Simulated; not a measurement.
# TlBiSe2: the cell at several levels of theory

How does the equilibrium cell of TlBiSe2, ordered on the rocksalt lattice (R-3m) with 4 atoms a cell depend on the functional? It is relaxed with PBE, r2SCAN and PBEsol. This is a trial cell built on a prototype, not taken from a measured structure, and it needn't be the compound's ground state.

Program: an electronic-structure code. PAW datasets, plane waves, zero pressure. (Calculated; spin-unpolarised; the phase may be known or hypothetical.)

## (1) Starting point

This is the cell as the run starts from it, not yet at rest; its lengths are not the crystal's.

It is trigonal, R-3m (No. 166); a = 3.933 Å, c = 19.269 Å in the conventional setting, 21.51 Å³ an atom. Near Tl stand 6 Se at 2.78 Å; near Bi stand 6 Se at 2.78 Å; near Se stand 3 Tl at 2.78 Å and 3 Bi at 2.78 Å.

As a file:

```xyz
4
Lattice="1.9666 1.1354 6.4230 -1.9666 1.1354 6.4230 0.0000 -2.2709 6.4230" Properties=species:S:1:pos:R:3 pbc="T T T"
Tl    1.9666    1.1354    6.4230
Bi    0.0000    0.0000    9.6345
Se    0.0000    0.0000    4.8173
Se    0.0000    0.0000   14.4518
```

## (2) Relaxing with PBE

File input.yaml:

```yaml
crystal:
  lattice:
    - [1.9666414423, 1.1354409661, 6.4230240541]
    - [-1.9666414423, 1.1354409661, 6.4230240541]
    - [0.0, -2.2708819322, 6.4230240541]
  atoms:
    - { symbol: Tl, position: [1.0, 0.0, 0.0] }
    - { symbol: Bi, position: [0.5, 0.5, 0.5] }
    - { symbol: Se, position: [0.25, 0.25, 0.25] }
    - { symbol: Se, position: [0.75, 0.75, 0.75] }
kpoints:
  mp_grid: { grid: [8, 8, 8] }
hamiltonian:
  xc: pbe
scf:
  occupations: { method: fermi_dirac, width: 0.02 }
relax:
  f_tol: 0.005
  cell: {}
```

The run is started by

```console
$ dft run input.yaml --threads 2 --pin off --max-ram 2211MiB --backend cpu --events-out ev --progress --plain --runs-dir out
```

Standard output:

```text
Warning: RAYON_NUM_THREADS=2 ignored (pool sized by the plan → 2); use --threads N
basis.fft_grid_basis auto: the FFT boxes are laid along the combinations [[1, 0, -1], [0, 1, -1], [0, 0, 1]] of the cell's own vectors, 3.933, 3.933 and 6.813 Å long. The dense box has 27×27×48 points. Along the cell's own vectors, as sized, it would have 48×48×48, 3.16 times as many. Of the 12 symmetry operations that the crystal satisfies within crystal.symmetry.tolerance (time reversal apart; of a slab, those that keep its plane) the dense box along the cell's own vectors carries 12, and the one as laid loses 8 of those. basis.fft_grid_basis: typed keeps the cell's own vectors: state it where this run's energies or levels are differenced outside the engine with another run's, or held beside a run that keeps those vectors.
Engine: dft, aarch64-unknown-linux-gnu
Pseudopotentials: kind: paw
Pseudopotential: Tl, paw, valence charge 13, recommended cutoff 420 eV (normal), Tl.paw
Pseudopotential: Bi, paw, valence charge 15, recommended cutoff 420 eV (normal), Bi.paw
Pseudopotential: Se, paw, valence charge 16, recommended cutoff 420 eV (normal), Se.paw
Functional definition: PBE
  parameter kappa = 0.804
  parameter beta = 0.06672455060314922
  exchange = pbe_x(kappa = kappa, mu = beta*pi^2/3)
  correlation = pbe_c(beta = beta)
Crystal: 4 atoms, lattice volume = 86.056 Å³
Basis set: ecut = 420 eV, 1701 PW (Γ), FFT grids on a1−a3, a2−a3, a3, exchange–correlation on 54×54×96 points (8 copies of the dense FFT grid, shifted against one another)
Bands: 36, of which v1, the nominal top of the filled ones, is band 30 counted from 1 (29 counted from 0)
Symmetry: 12 space group operations
Space group: R-3m (ITA 166), of the structure as read, at distance tolerance 4.4e-5 Å
k-points: 65 of 512
Non-local potential: Tl, projectors of the file, l = 0: 2, l = 1: 2, l = 2: 2, l = 3: 1
Non-local potential: Bi, projectors of the file, l = 0: 2, l = 1: 2, l = 2: 2, l = 3: 2
Non-local potential: Se, projectors of the file, l = 0: 2, l = 1: 2, l = 2: 3, l = 3: 1
PAW form: soft (Blöchl's): semilocal exchange-correlation on the pseudo side does not see the compensation charge
PAW one-centre angular grid: Tl, 590 points (default); XC on 64 Gauss nodes
PAW one-centre angular grid: Bi, 590 points (default); XC on 64 Gauss nodes
PAW one-centre angular grid: Se, 590 points (default); XC on 64 Gauss nodes
Initial density: superposition of atomic densities (neutral atoms: chi_scale 0, normalization atom), corrected by the library's trained network
Initial wavefunctions: pseudopotential atomic-orbital guess
Functional: x = pbe(κ = 0.804, μ = 0.2195149727645171), c = pbe(β = 0.06672455060314922)
SCF iter   1: F=—  HF=-34778.218138 eV  |F-HF|=—  |Δ(HF+E_count)|=         —  Δρ=1.86e-3  dr2=9.20e-3  ethr=1.77e-3  ⟨swp⟩=7.5  Hψ=10145  notcnv=0
preconditioner: auto → Resta (q_TF=auto, 2.569 Å⁻¹)  ε∞=3.6  [insulator: Δε(μ)=0.084 eV  Ē_g=15.761 eV  σ=0.020 eV  W_gap=0.78  n_scr=28 (ndim 8)  ℏωp=25.3 eV  f_vac=0.001  D(μ)=0.24/eV (n_scr^D=0)  ε∞_Penn≈3.6]
SCF iter   2: F=—  HF=-34778.215306 eV  |F-HF|=—  |Δ(HF+E_count)|=   2.83e-3  Δρ=7.71e-4  dr2=4.51e-4  ethr=1.53e-5  ⟨swp⟩=2.2  Hψ=3819  notcnv=0  defer=95
SCF iter   3: F=—  HF=-34778.215333 eV  |F-HF|=—  |Δ(HF+E_count)|=   2.67e-5  Δρ=2.83e-4  dr2=3.91e-5  ethr=7.51e-7  ⟨swp⟩=2.0  Hψ=2723  notcnv=0  defer=95
SCF iter   4: F=—  HF=-34778.215365 eV  |F-HF|=—  |Δ(HF+E_count)|=   3.22e-5  Δρ=6.49e-5  dr2=3.00e-6  ethr=6.52e-8  ⟨swp⟩=2.0  Hψ=3177  notcnv=0  defer=95
SCF iter   5: F=—  HF=-34778.215367 eV  |F-HF|=—  |Δ(HF+E_count)|=   2.23e-6  Δρ=1.49e-5  dr2=2.67e-7  ethr=5.00e-9  ⟨swp⟩=2.0  Hψ=4196  notcnv=0  defer=95
SCF iter   6: F=-34778.215367 eV  HF=-34778.215367 eV  |F-HF|=1.33e-8  |Δ(HF+E_count)|=   1.02e-8  Δρ=6.17e-6  dr2=3.59e-8  ethr=1.67e-10  ⟨swp⟩=4.7  Hψ=8610  notcnv=0
SCF 1 converged in 6 iterations: F = -34778.215367 eV  dr2 = 3.59e-8
relax step   1: F+E_penalty+E_count = -34778.21536705 eV  Δ(F+E_penalty+E_count) = +0.000e0 eV  max|allowed force component| = 1.618e-1 eV/Å  Δτ_max = 0.0000 Å  P = +29.560 GPa  Ω = 86.056 Å³  (6 SCF iters, dr2 threshold 1.00e-7 eV, accepted)
Crystal: 4 atoms, lattice volume = 99.209 Å³
Basis set: ecut = 420 eV, 1919 PW (Γ), FFT grids on a1−a3, a2−a3, a3, exchange–correlation on 54×54×96 points (8 copies of the dense FFT grid, shifted against one another)
Initial density: handed on by an earlier stage of this run
Initial wavefunctions: those handed on with the density
iter 1 solved again at ethr=5.71e-5 eV; its pass at ethr=3.10e-3 eV (dr2=3.42e-2 eV) is discarded
SCF iter   1: F=—  HF=-34779.844956 eV  |F-HF|=—  |Δ(HF+E_count)|=         —  Δρ=4.46e-3  dr2=3.29e-2  ethr=5.71e-5  ⟨swp⟩=2.0  Hψ=14969  notcnv=0
preconditioner: auto → Resta (q_TF=auto, 2.509 Å⁻¹)  ε∞=3.4  [insulator: Δε(μ)=0.380 eV  Ē_g=15.123 eV  σ=0.020 eV  W_gap=1.00  n_scr=28 (ndim 8)  ℏωp=23.6 eV  f_vac=0.017  D(μ)=0.00/eV (n_scr^D=0)  ε∞_Penn≈3.4]
SCF iter   2: F=—  HF=-34779.838524 eV  |F-HF|=—  |Δ(HF+E_count)|=   6.43e-3  Δρ=2.51e-3  dr2=8.63e-3  ethr=5.49e-5  ⟨swp⟩=3.1  Hψ=3363  notcnv=0
SCF iter   3: F=—  HF=-34779.837928 eV  |F-HF|=—  |Δ(HF+E_count)|=   5.95e-4  Δρ=6.02e-4  dr2=4.95e-4  ethr=1.44e-5  ⟨swp⟩=3.0  Hψ=3557  notcnv=0
SCF iter   4: F=—  HF=-34779.838166 eV  |F-HF|=—  |Δ(HF+E_count)|=   2.38e-4  Δρ=2.01e-4  dr2=5.55e-5  ethr=8.24e-7  ⟨swp⟩=2.0  Hψ=4290  notcnv=0
SCF iter   5: F=—  HF=-34779.838118 eV  |F-HF|=—  |Δ(HF+E_count)|=   4.79e-5  Δρ=9.85e-5  dr2=1.15e-5  ethr=9.24e-8  ⟨swp⟩=2.0  Hψ=4290  notcnv=0
SCF iter   6: F=—  HF=-34779.838130 eV  |F-HF|=—  |Δ(HF+E_count)|=   1.21e-5  Δρ=2.56e-5  dr2=1.41e-6  ethr=1.91e-8  ⟨swp⟩=2.0  Hψ=3316  notcnv=0
SCF iter   7: F=-34779.838131 eV  HF=-34779.838131 eV  |F-HF|=6.26e-8  |Δ(HF+E_count)|=   4.75e-7  Δρ=7.64e-6  dr2=4.19e-8  ethr=6.67e-10  ⟨swp⟩=5.0  Hψ=8890  notcnv=0
SCF 2 converged in 7 iterations: F = -34779.838131 eV  dr2 = 4.19e-8
relax step   2: F+E_penalty+E_count = -34779.83813066 eV  Δ(F+E_penalty+E_count) = -1.623e0 eV  max|allowed force component| = 5.589e-1 eV/Å  Δτ_max = 0.0095 Å  P = +11.804 GPa  Ω = 99.209 Å³  energy of the carried Pulay correction = -3.556e-3 eV  (7 SCF iters, dr2 threshold 4.00e-7 eV, accepted)
Crystal: 4 atoms, lattice volume = 111.349 Å³
Basis set: ecut = 420 eV, 2147 PW (Γ), FFT grids on a1−a3, a2−a3, a3, exchange–correlation on 54×54×96 points (8 copies of the dense FFT grid, shifted against one another)
iter 1 solved again at ethr=9.86e-5 eV; its pass at ethr=3.10e-3 eV (dr2=5.92e-2 eV) is discarded
SCF iter   1: F=—  HF=-34780.491073 eV  |F-HF|=—  |Δ(HF+E_count)|=         —  Δρ=7.01e-3  dr2=5.58e-2  ethr=9.86e-5  ⟨swp⟩=2.3  Hψ=15612  notcnv=0
preconditioner: auto → Resta (q_TF=auto, 2.461 Å⁻¹)  ε∞=4.2  [insulator: Δε(μ)=0.150 eV  Ē_g=10.798 eV  σ=0.020 eV  W_gap=0.73  n_scr=28 (ndim 8)  ℏωp=19.3 eV  f_vac=0.031  D(μ)=0.15/eV (n_scr^D=0)  ε∞_Penn≈4.2]
SCF iter   2: F=—  HF=-34780.476283 eV  |F-HF|=—  |Δ(HF+E_count)|=   1.48e-2  Δρ=3.25e-3  dr2=1.19e-2  ethr=9.29e-5  ⟨swp⟩=3.1  Hψ=3524  notcnv=0
SCF iter   3: F=—  HF=-34780.473855 eV  |F-HF|=—  |Δ(HF+E_count)|=   2.43e-3  Δρ=6.89e-4  dr2=6.79e-4  ethr=1.99e-5  ⟨swp⟩=3.0  Hψ=4977  notcnv=0
SCF iter   4: F=—  HF=-34780.474107 eV  |F-HF|=—  |Δ(HF+E_count)|=   2.52e-4  Δρ=2.46e-4  dr2=9.76e-5  ethr=1.13e-6  ⟨swp⟩=2.1  Hψ=3607  notcnv=0
SCF iter   5: F=—  HF=-34780.474157 eV  |F-HF|=—  |Δ(HF+E_count)|=   4.99e-5  Δρ=6.52e-5  dr2=6.20e-6  ethr=1.63e-7  ⟨swp⟩=2.0  Hψ=3927  notcnv=0
SCF iter   6: F=—  HF=-34780.474166 eV  |F-HF|=—  |Δ(HF+E_count)|=   9.11e-6  Δρ=2.09e-5  dr2=6.71e-7  ethr=1.03e-8  ⟨swp⟩=2.0  Hψ=4292  notcnv=0
SCF iter   7: F=-34780.474166 eV  HF=-34780.474166 eV  |F-HF|=1.37e-7  |Δ(HF+E_count)|=   1.75e-7  Δρ=8.72e-6  dr2=7.50e-8  ethr=6.67e-10  ⟨swp⟩=5.0  Hψ=10399  notcnv=0
SCF 3 converged in 7 iterations: F = -34780.474166 eV  dr2 = 7.50e-8
relax step   3: F+E_penalty+E_count = -34780.47416565 eV  Δ(F+E_penalty+E_count) = -6.360e-1 eV  max|allowed force component| = 3.381e-1 eV/Å  Δτ_max = 0.0846 Å  P = +3.707 GPa  Ω = 111.349 Å³  energy of the carried Pulay correction = -6.421e-3 eV  (7 SCF iters, dr2 threshold 4.00e-7 eV, accepted)
[... 14 lines left out ...]
relax step   4: F+E_penalty+E_count = -34780.62015346 eV  Δ(F+E_penalty+E_count) = -1.460e-1 eV  max|allowed force component| = 1.421e-1 eV/Å  Δτ_max = 0.0713 Å  P = +0.668 GPa  Ω = 118.895 Å³  energy of the carried Pulay correction = -8.034e-3 eV  (8 SCF iters, dr2 threshold 4.00e-7 eV, accepted)
[... 11 lines left out ...]
relax step   5: F+E_penalty+E_count = -34780.63209723 eV  Δ(F+E_penalty+E_count) = -1.194e-2 eV  max|allowed force component| = 2.374e-2 eV/Å  Δτ_max = 0.0327 Å  P = -0.027 GPa  Ω = 121.303 Å³  energy of the carried Pulay correction = -8.525e-3 eV  (6 SCF iters, dr2 threshold 4.00e-7 eV, accepted)
[... 9 lines left out ...]
relax step   6: F+E_penalty+E_count = -34780.63217966 eV  Δ(F+E_penalty+E_count) = -8.243e-5 eV  max|allowed force component| = 4.734e-4 eV/Å  Δτ_max = 0.0040 Å  P = -0.010 GPa  Ω = 121.381 Å³  energy of the carried Pulay correction = -8.540e-3 eV  (5 SCF iters, dr2 threshold 3.52e-8 eV, accepted)
[... 13 lines left out ...]
relax step   7: F+E_penalty+E_count = -34780.65984295 eV  Δ(F+E_penalty+E_count) = -2.766e-2 eV  max|allowed force component| = 5.702e-4 eV/Å  Δτ_max = 0.0000 Å  P = +0.476 GPa  Ω = 121.381 Å³  stress off target by 8.66e-1 GPa  SCF on the basis re-selected at this cell (its energy is not comparable with the rows above)  (8 SCF iters)
[... 11 lines left out ...]
relax step   8: F+E_penalty+E_count = -34780.66549362 eV  Δ(F+E_penalty+E_count) = -5.651e-3 eV  max|allowed force component| = 6.395e-4 eV/Å  Δτ_max = 0.0103 Å  P = +0.124 GPa  Ω = 122.723 Å³  energy of the carried Pulay correction = -1.951e-4 eV  (5 SCF iters, dr2 threshold 4.00e-7 eV, accepted)
[... 9 lines left out ...]
relax step   9: F+E_penalty+E_count = -34780.66579851 eV  Δ(F+E_penalty+E_count) = -3.049e-4 eV  max|allowed force component| = 3.557e-3 eV/Å  Δτ_max = 0.0036 Å  P = -0.033 GPa  Ω = 123.299 Å³  energy of the carried Pulay correction = -2.780e-4 eV  (5 SCF iters, dr2 threshold 1.18e-7 eV, accepted)
iter 1 solved again at ethr=4.85e-8 eV; its pass at ethr=3.10e-3 eV (dr2=2.91e-5 eV) is discarded
SCF iter   1: F=—  HF=-34780.663228 eV  |F-HF|=—  |Δ(HF+E_count)|=         —  Δρ=3.05e-4  dr2=2.98e-6  ethr=4.85e-8  ⟨swp⟩=3.7  Hψ=16825  notcnv=0
preconditioner: auto → Resta (q_TF=auto, 2.420 Å⁻¹)  ε∞=4.0  [insulator: Δε(μ)=0.244 eV  Ē_g=10.525 eV  σ=0.020 eV  W_gap=1.00  n_scr=28 (ndim 8)  ℏωp=18.3 eV  f_vac=0.043  D(μ)=0.00/eV (n_scr^D=0)  ε∞_Penn≈4.0]
SCF iter   2: F=—  HF=-34780.665353 eV  |F-HF|=—  |Δ(HF+E_count)|=   2.13e-3  Δρ=1.54e-4  dr2=7.00e-7  ethr=4.97e-9  ⟨swp⟩=2.0  Hψ=3309  notcnv=0
SCF iter   3: F=—  HF=-34780.666056 eV  |F-HF|=—  |Δ(HF+E_count)|=   7.02e-4  Δρ=2.23e-5  dr2=3.20e-8  ethr=1.17e-9  ⟨swp⟩=2.0  Hψ=3291  notcnv=0
SCF iter   4: F=—  HF=-34780.666070 eV  |F-HF|=—  |Δ(HF+E_count)|=   1.45e-5  Δρ=2.50e-6  dr2=6.15e-9  ethr=5.33e-11  ⟨swp⟩=2.0  Hψ=4291  notcnv=0
SCF iter   5: F=—  HF=-34780.666070 eV  |F-HF|=—  |Δ(HF+E_count)|=   1.11e-7  Δρ=9.23e-7  dr2=1.77e-9  ethr=1.03e-11  ⟨swp⟩=2.0  Hψ=4290  notcnv=0
SCF iter   6: F=—  HF=-34780.666070 eV  |F-HF|=—  |Δ(HF+E_count)|=   3.90e-9  Δρ=2.97e-7  dr2=2.16e-10  ethr=2.95e-12  ⟨swp⟩=2.0  Hψ=3289  notcnv=0
SCF iter   7: F=-34780.666070 eV  HF=-34780.666070 eV  |F-HF|=1.46e-11  |Δ(HF+E_count)|=  2.62e-10  Δρ=8.62e-8  dr2=2.95e-11  ethr=1.00e-12  ⟨swp⟩=5.0  Hψ=7862  notcnv=0
SCF 10 converged in 7 iterations: F = -34780.666070 eV  dr2 = 2.95e-11
relax step  10: F+E_penalty+E_count = -34780.66607022 eV  Δ(F+E_penalty+E_count) = -2.717e-4 eV  max|allowed force component| = 3.568e-3 eV/Å  Δτ_max = 0.0000 Å  P = -0.034 GPa  Ω = 123.299 Å³  stress off target by 3.76e-2 GPa  SCF on the basis re-selected at this cell (its energy is not comparable with the rows above)  (7 SCF iters)
basis re-selected at this cell: Δ(F+E_penalty+E_count) = -2.717e-4 eV, ΔP = -0.001 GPa vs the last step (what re-selecting the basis moved, of the pressure what is left beyond the Pulay correction that the steps carried, after the strain that the cell walked since its last selection, with what the two solves' SCF thresholds leave and, on support functions, any second-order correction that the steps lacked; it is no measure of the basis error at this ecutwfc). This SCF's stress stands 3.76e-2 GPa from its target on what of the cell is left free (relax.cell.stress_tol is 5.00e-2 GPa) and its largest allowed force component is 3.57e-3 eV/Å (relax.f_tol is 5.00e-3 eV/Å): within both
SCF converged after 7 iterations
Free energy (F): -34780.666070 eV
Harris-Foulkes:  -34780.666070 eV  (|F-HF|=1.46e-11)
Internal energy: -34780.666068 eV  (E = F + TS)
E sigma→0 (E₀):  -34780.666069 eV
Entropy (-TS):   -0.000003 eV (-0.001 meV/atom)
Fermi energy:    7.989171 eV
--- Per-component energies (eV) ---
  E_band       = -914.266916
  E_kinetic    = 868.476484
  E_local      = -7755.377284  (includes V_loc(G=0)·N_el)
  E_nonlocal   = -311.821652
  E_hartree    = 3442.698095
  E_xc         = -591.038680
  E_vxc        = -482.887174  (∫ρ·V_xc dr)
  E_paw        = -24647.699220  (= ΣΔE_a)
  E_vpaw       = -118.052206  (= ΣTr[D̂ρ^β])
  E_aug_tail   = -0.001586  (compensation charges beyond the density's cutoff)
  E_ewald      = -5785.902225
  E_smearing   = -0.000003  (= −TS)
  E_closure    = 0.000000  (closes the sum)
  Σ components = -34780.666070   (vs F -34780.666070, Δ=0.00e0)
--- Forces (eV/Å), atoms counted from 1 ---
  atom   1  Tl     0.00000000     0.00000000     0.00000000
  atom   2  Bi     0.00000000    -0.00000000    -0.00000000
  atom   3  Se     0.00000000     0.00000000    -0.00356803
  atom   4  Se     0.00000000    -0.00000000     0.00356803
  max |Σ_I F_I| component: 4.34e-30 eV/Å
--- Stress (GPa, compression-positive) ---
       -0.037622       0.000000       0.000000
        0.000000      -0.037622      -0.000000
        0.000000      -0.000000      -0.026064
  P = ⅓ Tr σ = -0.0338 GPa (-0.338 kbar)
--- Relaxed structure (8 steps of the walk, 8 accepted, 2 SCFs on fresh bases) ---
  F+E_penalty+E_count = -34780.66607022 eV   max|allowed force component| = 3.568e-3 eV/Å   (the final SCF, on the basis selected at the relaxed cell)
  cell:  # Å, volume = 123.2992 Å³
    - [2.1588463122167667, 1.2464104994973813, 7.637059331562642]
    - [-2.1588463122167667, 1.2464104994973813, 7.637059331562642]
    - [-1.7995971401282653e-34, -2.4928209989947625, 7.637059331562642]
  atoms:
    - { symbol: Tl, position: [1.0, 0.0, -5.551115123125783e-17] }
    - { symbol: Bi, position: [0.49999999999999994, 0.49999999999999994, 0.49999999999999994] }
    - { symbol: Se, position: [0.23879142483012863, 0.23879142483012863, 0.23879142483012863] }
    - { symbol: Se, position: [0.7612085751698712, 0.7612085751698712, 0.7612085751698712] }
```

Wall time 61 s (2 threads of Arm Neoverse V1, shared host); peak memory 0.56 GiB.

Ionic steps:

| step | energy change (meV/atom) | largest force (eV/Å) | pressure (GPa) | volume (Å³/atom) |
| --- | --- | --- | --- | --- |
| 1 | 0.0 | 0.1618 | 29.56 | 21.514 |
| 2 | -405.7 | 0.5589 | 11.80 | 24.802 |
| 3 | -564.7 | 0.3381 | 3.71 | 27.837 |
| 4 | -601.2 | 0.1421 | 0.67 | 29.724 |
| 5 | -604.2 | 0.0237 | -0.03 | 30.326 |
| 6 | -604.2 | 0.0005 | -0.01 | 30.345 |
| 7 | -611.1 | 0.0006 | 0.48 | 30.345 |
| 8 | -612.5 | 0.0006 | 0.12 | 30.681 |
| 9 | -612.6 | 0.0036 | -0.03 | 30.825 |
| 10 | -612.7 | 0.0036 | -0.03 | 30.825 |

Steps 7, 10 solve the same cell on a plane-wave basis chosen anew, so the energy can jump there without a move.

The table lists every geometry solved, with passes on a fresh basis, whose energies don't compare exactly with the rows above.

|  | before | after | change |
| --- | --- | --- | --- |
| a (Å) | 3.933 | 4.318 | +9.77 % |
| c (Å) | 19.269 | 22.911 | +18.90 % |
| volume (Å³/atom) | 21.514 | 30.825 | +43.28 % |
| shortest distance (Å) | 2.781 | 2.991 | +7.53 % |
| space group | R-3m | R-3m | same |

[end of part 1 of 3]
